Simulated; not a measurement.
# InP (F-43m): modes against biaxial strain in the (111) plane, part 2 of 3

Aim: how do the optical modes of InP (F-43m) shift and split under this strain?

DFT r2SCAN, scalar-relativistic, plane waves, PAW; PAW set soft_1.

So far. Step 3 (Tight relaxation): The forces vanish by symmetry and the pressure is 0.010 GPa, within the tolerances set. The cell now holds 25.77 Å³/atom.

The database entry behind the starting cell differs from later determinations by our own check (0.1 to 0.3 % short, probably kX units), so it need not match the best structure at ambient conditions.

In doubt: the program warns that the response may not be converged on this k-mesh (steps 4, 6), which bears on the force constants and all frequencies.

### Step 4. Modes at rest

The modes at rest are the reference of the series, and the response to a field gives the dielectric tensor and the Born charges.

File input.yaml:

```yaml
crystal:
  lattice:
    - [0.0, 2.9536702815, 2.9536702815]
    - [2.9536702815, 0.0, 2.9536702815]
    - [2.9536702815, 2.9536702815, 0.0]
  atoms:
    - { symbol: P, position: [0.75, 0.75, 0.75] }
    - { symbol: In, position: [0.0, 0.0, 0.0] }
kpoints:
  mp_grid: { grid: [12, 12, 12] }
hamiltonian:
  xc: r2scan
  pseudopotentials: { kind: paw, paw: { folder: soft_1 } }
scf:
  occupations: { method: fixed }
output:
  eigenvalues: true
phonons:
  method: dfpt
  dielectric: true
  rigid_motions: translations
```

Launch:

```console
dft run input.yaml --threads 4 --pin off --max-ram 10240MiB --backend cpu --events-out ev --progress --plain --runs-dir out
```

Numbers of over 12 decimals in the logs are rounded to 6 here.

Log:

```text
[...]
Crystal: 2 atoms, lattice volume = 51.537 Å³
Basis set: ecut = 500 eV, 1363 PW (Γ), exchange–correlation on 160×160×160 points (125 copies of the dense FFT grid, shifted against one another)
Bands: 13, of which v1, the nominal top of the filled ones, is band 9 counted from 1 (8 counted from 0)
Symmetry: 24 space group operations
k-points: 280 of 1728 (irreducible under 4 space group operations, time reversal used)
[...]
SCF iter   1: F=—  HF=-6371.883913 eV  |F-HF|=—  |Δ(HF+E_count)|=         —  Δρ=3.50e-2  dr2=7.93e-1  dr2_τ=2.23e-2  ethr=3.10e-3  ⟨swp⟩=5.0  Hψ=19734  notcnv=0  defer=516
[...]
SCF iter   8: F=-6371.802061 eV  HF=-6371.802061 eV  |F-HF|=1.27e-11  |Δ(HF+E_count)|=   4.66e-9  Δρ=2.67e-7  dr2=3.62e-11  dr2_τ=2.53e-12  ethr=1.00e-12  ⟨swp⟩=8.8  Hψ=29287  notcnv=0
SCF 1 converged in 8 iterations: F = -6371.802061 eV  dr2 = 3.62e-11
[...]
NSCF: frozen V_eff on 1 k-points
DFPT response loops at Γ: preconditioner auto → none (the input reference at scf.mixing.eps_inf says where Resta's filter doesn't serve); β = 0.50; Broyden in place of MSR1
── the response to a field inside a basis, on 14×14×14 k-points: an SCF that follows is theirs, and a resumed run solves both again ──
Bands: 10, of which v1, the nominal top of the filled ones, is band 9 counted from 1 (8 counted from 0)
k-points: 280
[...]
Eigensolver: Dense (280 Hₖ)
SCF iter   1: F=—  HF=-6371.798643 eV  |F-HF|=—  |Δ(HF+E_count)|=         —  Δρ=6.67e-5  dr2=5.83e-7  dr2_τ=1.25e-6  ethr=1.00e-1
[...]
SCF iter   3: F=-6371.798647 eV  HF=-6371.798647 eV  |F-HF|=1.12e-8  |Δ(HF+E_count)|=   7.80e-7  Δρ=5.51e-6  dr2=2.27e-8  dr2_τ=7.87e-10  ethr=7.15e-10
SCF 1 converged in 3 iterations: F = -6371.798647 eV  dr2 = 2.27e-8
[...]
WARN: field response: ε∞ stands inside a basis, on 14×14×14 points; the force constants stand on the 12×12×12 k-mesh, whose period is 11.37 times the interband length at k = (0.0000, 0.0000, 0.0000), direct gap 1.023 eV, under 14: take them and everything formed from them as unconverged, and compare with a denser kpoints.mp_grid
SCF converged after 8 iterations
Free energy (F): -6371.802061 eV
[...]
Internal energy: -6371.802061 eV  (E = F + TS)
E sigma→0 (E₀):  -6371.802061 eV
Fermi energy:    6.553568 eV
[...]
--- Band table (eV; the first three rows and the last of 280) ---
  k-point 0: bands = [... 5 lower, -5.2817, 6.5536, 6.5536, 6.5536, 7.5767, 10.9789, 10.9789, 10.9789]
  k-point 1: bands = [... 5 lower, -5.2005, 5.6922, 6.4665, 6.4665, 8.1901, 11.0091, 11.1134, 11.1134]
  k-point 2: bands = [... 5 lower, -4.9643, 4.3998, 6.2518, 6.2518, 8.6472, 11.3816, 11.4221, 11.4221]
  k-point 279: bands = [... 5 lower, -2.8355, 0.9399, 3.5931, 3.6580, 11.1239, 11.2385, 12.5263, 13.1277]
--- Phonons (Γ-DFPT): 2 representative perturbations + reference, on 280 of 1728 k-points (Σ response iterations 12) ---
  k mesh reduced under 4 symmetry operations, with k and −k counted as one. Each operation leaves every solved perturbation unchanged. A smaller set is not considered because the functional reads the kinetic-energy density
  ASR residual: 1.313e-4 → 0.000e0 eV/Å²; symmetrization residual: 4.538e-6 eV/Å²
  ASR residual per site (eV/Å²): 1.31e-4 1.30e-5
  Γ frequencies (cm⁻¹): 0.00 0.00 0.00 295.94 295.94 295.94
  ε∞ (high-frequency dielectric tensor):
        9.739001     0.000000    -0.000000
        0.000000     9.739001     0.000000
       -0.000000     0.000000     9.739001
  ε⁰ (static dielectric tensor: ions relaxed, cell fixed):
       12.712122     0.000000    -0.000000
        0.000000    12.712122     0.000000
       -0.000000     0.000000    12.712122
  ε⁰ − ε∞ (ionic part):
        2.973121    -0.000000    -0.000000
       -0.000000     2.973121     0.000000
       -0.000000     0.000000     2.973121
  softest optical mode at Γ: 295.94 cm⁻¹; the repairs (sum rule, projections) moved no ω² at Γ by more than (1.18 cm⁻¹)²
  Born effective charges Z* (e; rows j = field, columns β = displacement):
    site 0:
        -2.57927    0.00000   -0.00000
         0.00000   -2.57927   -0.00000
         0.00000   -0.00000   -2.57927
    site 1:
         2.57927   -0.00000    0.00000
        -0.00000    2.57927    0.00000
        -0.00000    0.00000    2.57927
  Z* charge neutrality: 8.799e-5 e pre-enforcement
  solved inside a basis spanned on kpoints, on 14×14×14 k-points transformed towards the longest dipole: ε∞ is read to err by 2.9e-2, Z* by 1.4e-2 e (field_mesh: kpoints solves on kpoints); Z* is corrected for what the basis lacks
  optical modes at Γ without the LO–TO term, one row a degenerate level:
      ω (cm⁻¹)  modes    IR ((D/Å)²/amu)
        295.94      3            18.8758
  optical modes at Γ + LO–TO along q̂ = [1.0000, 0.0000, 0.0000]:
      ω (cm⁻¹)  modes    IR ((D/Å)²/amu)
        295.94      2            12.5839
        338.11      1             6.2919
  optical modes at Γ + LO–TO along q̂ = [0.0000, 1.0000, 0.0000]:
      ω (cm⁻¹)  modes    IR ((D/Å)²/amu)
        295.94      2            12.5839
        338.11      1             6.2919
  optical modes at Γ + LO–TO along q̂ = [0.0000, 0.0000, 1.0000]:
      ω (cm⁻¹)  modes    IR ((D/Å)²/amu)
        295.94      2            12.5839
        338.11      1             6.2919
```

Run time: 3.6 min. Hardware: 4 threads of Arm Neoverse N1, shared host; peak memory 1.9 GiB.

Reading the cycles: dr2 is the Hartree energy of the density residual (eV), the measure of convergence; HF is the Harris–Foulkes estimate of the energy, which meets the free energy F at convergence.

This step gave:

* sum-rule residual before enforcement: 1.31e-4 eV/Å²
* miss of the charge sum rule: 8.80e-5 e
* estimated error of the dielectric tensor: 0.02907
* estimated error of the Born charges: 0.01372 e
* point group: -43m
* highest optical mode at the zone centre (no LO-TO term): 295.9 cm⁻¹
* lowest optical zone-centre mode: 295.9 cm⁻¹
* mean high-frequency dielectric constant: 9.739
* largest Born charge (third of the trace): -2.579 e
* mean static dielectric constant: 12.71
* top of the zone-centre spectrum with the field: 338.1 cm⁻¹

Without the LO-TO term. Patterns of degenerate modes are one choice out of their space. The modes at Γ (shares of kinetic energy by element, %):

```
mode  frequency (cm⁻¹)  symmetry  P %  In %
   1               0.0  acoustic   21    79
   2               0.0  acoustic   21    79
   3               0.0  acoustic   21    79
   4             295.9        T2   79    21
   5             295.9        T2   79    21
   6             295.9        T2   79    21
```

Displacements in mode 6 (295.9 cm⁻¹), the largest set to 1:
```
P1   0.00  1.00 -0.08
In2  0.00 -0.27  0.02
```

Optical modes at the zone centre, without and with the macroscopic field of the longitudinal modes; each column is sorted by frequency, so a row need not hold one and the same mode. Modes with and without the field, by row:

```csv
rank among optical modes,no field (cm⁻¹),"q along (1, 0, 0) (cm⁻¹)"
1,295.9,295.9
2,295.9,295.9
3,295.9,338.1
```

Born charge (rows field, columns displacement) (e), principal values of the symmetric part by kind of site:

| atom | atoms with these values | low | middle | high | mean |
| --- | --- | --- | --- | --- | --- |
| P1 | 1 | -2.58 | -2.58 | -2.58 | -2.58 |
| In2 | 1 | 2.58 | 2.58 | 2.58 | 2.58 |

In full for In2:

```
2.58 0.00 0.00
0.00 2.58 0.00
0.00 0.00 2.58
```

High-frequency dielectric tensor:

```
9.74 0.00 0.00
0.00 9.74 0.00
0.00 0.00 9.74
```

Static dielectric tensor (ions relaxed, fixed cell):

```
12.71  0.00  0.00
 0.00 12.71  0.00
 0.00  0.00 12.71
```

Transverse modes. Infrared lines, with heights relative to the strongest:

| position (cm⁻¹) | label | relative intensity |
| --- | --- | --- |
| 296 | T2 | 100 |

Before it was imposed, the acoustic sum rule was missed by 1.3e-4 eV/Å² and the charge sum rule by 8.8e-5 e. Small misses are needed for a sound result but don't prove that mesh and cutoff are converged. The lowest optical mode is real, 296 cm⁻¹.

The log warns of the k mesh: “the force constants stand on the 12×12×12 k-mesh, whose period is 11.37 times the interband length at k = (0.0000, 0.0000, 0.0000), direct gap 1.023 eV, under 14: take them and everything formed from them as unconverged”. So the frequencies of this run count as unconverged too.

### Step 5. Relaxation of a member: biaxial strain of -2 % in the (111) plane

The cell takes a biaxial strain of -2 % in the (111) plane. The strained lengths are held, while the rest of the cell and the atoms relax.

File input.yaml:

```yaml
crystal:
  lattice:
    - [0.0512377662, 2.945834642, 2.945834642]
    - [2.945834642, 0.0512377662, 2.945834642]
    - [2.945834642, 2.945834642, 0.0512377662]
  atoms:
    - { symbol: P, position: [0.7508936531, 0.7508936531, 0.7508936531] }
    - { symbol: In, position: [-0.0008936531, -0.0008936531, -0.0008936531] }
  conventional_axes: [[-1, 1, 0], [0, -1, 1], [1, 1, 1]]
kpoints:
  mp_grid: { grid: [12, 12, 12] }
hamiltonian:
  xc: r2scan
  pseudopotentials: { kind: paw, paw: { folder: soft_1 } }
scf:
  occupations: { method: gaussian, width: 0.02 }
output:
  forces: true
  stress: true
  eigenvalues: true
relax:
  adjacent_minimum: "off"
  f_tol: 0.001
  max_steps: 60
  cell: { stress_tol: 0.01, fix: [a, b, gamma] }
```

Log:

```text
[...]
Crystal: 2 atoms, lattice volume = 49.794 Å³
Basis set: ecut = 500 eV, 1267 PW (Γ), exchange–correlation on 128×128×128 points (64 copies of the dense FFT grid, shifted against one another)
Bands: 13, of which v1, the nominal top of the filled ones, is band 9 counted from 1 (8 counted from 0)
Symmetry: 6 space group operations
[...]
k-point 188: bands = [... 5 lower, -3.4158, 0.9177, 6.0344, 6.0344, 9.0819, 12.2281, 12.2281, 14.5019]
--- Relaxed structure (3 steps of the walk, 3 accepted, 1 SCFs on fresh bases) ---
[...]
cell:  # Å, volume = 50.0964 Å³
    - [0.063278, 2.957875, 2.957875]
    - [2.957875, 0.063278, 2.957875]
    - [2.957875, 2.957875, 0.063278]
  atoms:
    - { symbol: P, position: [0.751835, 0.751835, 0.751835] }
    - { symbol: In, position: [-0.00183504, -0.00183504, -0.00183504] }
[key lines of the parts left out:]
SCF converged after 7 iterations
Free energy (F): -6371.782658 eV
Fermi energy:    7.530388 eV
P = ⅓ Tr σ = 2.0546 GPa (20.546 kbar)
```

Wall time 67 s (4 threads); peak memory 0.67 GiB; 4.3 min of CPU time.

The steps of the relaxation:

```
step  energy less that of the first step (eV)  largest force component (eV/Å)  pressure (GPa)  volume (Å³)
   1                                   0.0000                          0.0630            2.57        49.79
   2                                  -0.0015                          0.0055            1.93        50.17
   3                                  -0.0015                          0.0007            2.05        50.10
  4*                                  -0.0015                          0.0007            2.05        50.10
```

Relaxation steps marked * repeat the geometry before them on a plane-wave basis chosen anew for their cell, so energy and pressure can jump there.

Forces are held to the 6 operations that the run works with; a distortion that breaks them can't arise in this run.

| conventional cell, symmetrised | before | after | change |
| --- | --- | --- | --- |
| a (Å) | 4.094 | 4.094 | -0.0 % |
| b (Å) | 4.094 | 4.094 | -0.0 % |
| c (Å) | 10.293 | 10.356 | +0.6 % |
| volume (Å³/atom) | 24.90 | 25.05 | +0.6 % |

The relaxed structure:

```
P In
1.0
     0.06328    2.95788    2.95788
     2.95788    0.06328    2.95788
     2.95788    2.95788    0.06328
P In
1 1
Direct
  0.75184 0.75184 0.75184
  0.99816 0.99816 0.99816
```

Numbers from this step:

```
pressure          : 2.055 GPa
gap on the k-mesh : 1.075 eV
volume per atom   : 25.05 Å³
```

The largest force component left is 0.69 meV/Å.

### Step 6. Zone-centre modes of the member: biaxial strain of -2 % in the (111) plane

The zone-centre modes follow for biaxial strain of -2 % in the (111) plane, with the response to a field.

input.yaml, the sections that differ from step 5:

```yaml
crystal:
  lattice:
    - [0.0632783942, 2.95787527, 2.95787527]
    - [2.95787527, 0.0632783942, 2.95787527]
    - [2.95787527, 2.95787527, 0.0632783942]
  atoms:
    - { symbol: P, position: [0.7518350414, 0.7518350414, 0.7518350414] }
    - { symbol: In, position: [-0.0018350414, -0.0018350414, -0.0018350414] }
scf:
  occupations: { method: fixed }
output:
  eigenvalues: true
phonons:
  method: dfpt
  dielectric: true
  rigid_motions: translations
# kpoints, hamiltonian: as in step 5
# relax: removed
```

Log:

```text
[...]
Crystal: 2 atoms, lattice volume = 50.096 Å³
Basis set: ecut = 500 eV, 1267 PW (Γ), exchange–correlation on 160×160×160 points (125 copies of the dense FFT grid, shifted against one another)
Bands: 13, of which v1, the nominal top of the filled ones, is band 9 counted from 1 (8 counted from 0)
Symmetry: 6 space group operations
k-points: 476 of 1728 (irreducible under 2 space group operations, time reversal used)
[...]
SCF iter   1: F=—  HF=-6371.870977 eV  |F-HF|=—  |Δ(HF+E_count)|=         —  Δρ=3.60e-2  dr2=8.15e-1  dr2_τ=2.45e-2  ethr=3.10e-3  ⟨swp⟩=5.0  Hψ=33577  notcnv=0  defer=889
[...]
SCF iter   9: F=-6371.782658 eV  HF=-6371.782658 eV  |F-HF|=3.37e-11  |Δ(HF+E_count)|=  8.44e-10  Δρ=2.65e-7  dr2=4.93e-11  dr2_τ=2.77e-12  ethr=1.00e-12  ⟨swp⟩=10.0  Hψ=45980  notcnv=0
SCF 1 converged in 9 iterations: F = -6371.782658 eV  dr2 = 4.93e-11
[...]
Bands: 10, of which v1, the nominal top of the filled ones, is band 9 counted from 1 (8 counted from 0)
k-points: 280
[...]
Eigensolver: Dense (280 Hₖ)
SCF iter   1: F=—  HF=-6371.779181 eV  |F-HF|=—  |Δ(HF+E_count)|=         —  Δρ=7.40e-5  dr2=6.39e-7  dr2_τ=1.42e-6  ethr=1.00e-1
[...]
SCF iter   3: F=-6371.779186 eV  HF=-6371.779186 eV  |F-HF|=1.21e-8  |Δ(HF+E_count)|=   1.03e-6  Δρ=5.62e-6  dr2=2.35e-8  dr2_τ=6.82e-10  ethr=8.08e-10
SCF 1 converged in 3 iterations: F = -6371.779186 eV  dr2 = 2.35e-8
[...]
SCF converged after 9 iterations
Free energy (F): -6371.782658 eV
[...]
Internal energy: -6371.782658 eV  (E = F + TS)
E sigma→0 (E₀):  -6371.782658 eV
Fermi energy:    6.992548 eV
[...]
--- Band table (eV; the first three rows and the last of 476) ---
  k-point 0: bands = [... 5 lower, -5.1179, 6.7521, 6.9925, 6.9925, 8.0680, 11.1436, 11.4647, 11.4647]
  k-point 1: bands = [... 5 lower, -5.0312, 6.1105, 6.6969, 6.8975, 8.6327, 11.3132, 11.4776, 11.5998]
  k-point 2: bands = [... 5 lower, -4.7790, 4.8011, 6.4657, 6.6640, 9.0395, 11.6186, 11.8971, 11.9031]
  k-point 475: bands = [... 5 lower, -3.4158, 0.9177, 6.0344, 6.0344, 9.0819, 12.2281, 12.2281, 14.5019]
[...]
ASR residual: 1.023e-4 → 0.000e0 eV/Å²; symmetrization residual: 1.236e-5 eV/Å²
  ASR residual per site (eV/Å²): 1.02e-4 5.28e-5
  Γ frequencies (cm⁻¹): 0.00 0.00 0.00 303.93 308.07 308.07
  ε∞ (high-frequency dielectric tensor):
        9.520126     0.144708     0.144708
        0.144708     9.520126     0.144708
        0.144708     0.144708     9.520126
  ε⁰ (static dielectric tensor: ions relaxed, cell fixed):
       12.289364     0.257262     0.257262
        0.257262    12.289364     0.257262
        0.257262     0.257262    12.289364
  ε⁰ − ε∞ (ionic part):
        2.769238     0.112555     0.112555
        0.112555     2.769238     0.112555
        0.112555     0.112555     2.769238
[...]
Born effective charges Z* (e; rows j = field, columns β = displacement):
    site 0:
        -2.54187   -0.03952   -0.03952
        -0.03952   -2.54187   -0.03952
        -0.03952   -0.03952   -2.54187
    site 1:
         2.54187    0.03952    0.03952
         0.03952    2.54187    0.03952
         0.03952    0.03952    2.54187
  Z* charge neutrality: 1.996e-4 e pre-enforcement
[...]
optical modes at Γ without the LO–TO term, one row a degenerate level:
      ω (cm⁻¹)  modes    IR ((D/Å)²/amu)
        303.93      1             6.4968
        308.07      2            11.8445
  optical modes at Γ + LO–TO along q̂ = [1.0000, 0.0000, 0.0000]:
      ω (cm⁻¹)  modes    IR ((D/Å)²/amu)
        305.32      1             6.3166
        308.07      1             5.9223
        348.43      1             6.1024
  optical modes at Γ + LO–TO along q̂ = [0.0000, 1.0000, 0.0000]:
      ω (cm⁻¹)  modes    IR ((D/Å)²/amu)
        305.32      1             6.3166
        308.07      1             5.9223
        348.43      1             6.1024
  optical modes at Γ + LO–TO along q̂ = [0.0000, 0.0000, 1.0000]:
      ω (cm⁻¹)  modes    IR ((D/Å)²/amu)
        305.32      1             6.3166
        308.07      1             5.9223
        348.43      1             6.1024
```

The job ended after 5.2 min (4 threads; peak memory 2.3 GiB).

This step gave:

```yaml
sum_rule_residual_before_enforcement: 1.02e-4 eV/Å²
miss_of_the_charge_sum_rule: 2.00e-4 e
estimated_error_of_the_dielectric_tensor: 0.02956
estimated_error_of_the_born_charges: 0.01369 e
point_group: 3m
highest_optical_mode_at_the_zone_centre_no_lo_to_term: 308.1 cm⁻¹
lowest_optical_zone_centre_mode: 303.9 cm⁻¹
mean_high_frequency_dielectric_constant: 9.520
largest_born_charge_third_of_the_trace: -2.542 e
mean_static_dielectric_constant: 12.29
top_of_the_zone_centre_spectrum_with_the_field: 348.4 cm⁻¹
```

Without the LO-TO term. Patterns of degenerate modes are one choice out of their space. Modes at Γ, with each element's share of the kinetic energy:

| mode | frequency (cm⁻¹) | symmetry | P % | In % |
| --- | --- | --- | --- | --- |
| 1 | 0.0 | acoustic | 21 | 79 |
| 2 | 0.0 | acoustic | 21 | 79 |
| 3 | 0.0 | acoustic | 21 | 79 |
| 4 | 303.9 | A1 | 79 | 21 |
| 5 | 308.1 | E | 79 | 21 |
| 6 | 308.1 | E | 79 | 21 |

Transverse modes. Lines of the infrared spectrum (strongest = 100):

```
position (cm⁻¹)  label  relative intensity
            304     A1                  55
            308      E                 100
```

Without the LO-TO term the lowest optical mode is real, 304 cm⁻¹, and the highest lies at 308.1 cm⁻¹.

The log warns of the k mesh: “the force constants stand on the 12×12×12 k-mesh, whose period is 11.77 times the interband length at k = (0.0000, 0.0000, 0.0000), direct gap 1.075 eV, under 14: take them and everything formed from them as unconverged”. So the frequencies of this run count as unconverged too.

(Part 2 of 3 ends here.)

[Logs are printed without paths, hosts, clocks, repeated set-up lines and the standing remarks that a program may print on its own settings, such as how far it seeks lower states.]

[Hosts, paths, dates, database ids (printed as entryN), source tags and the programs' standing remarks are cut or masked in the printed files.]
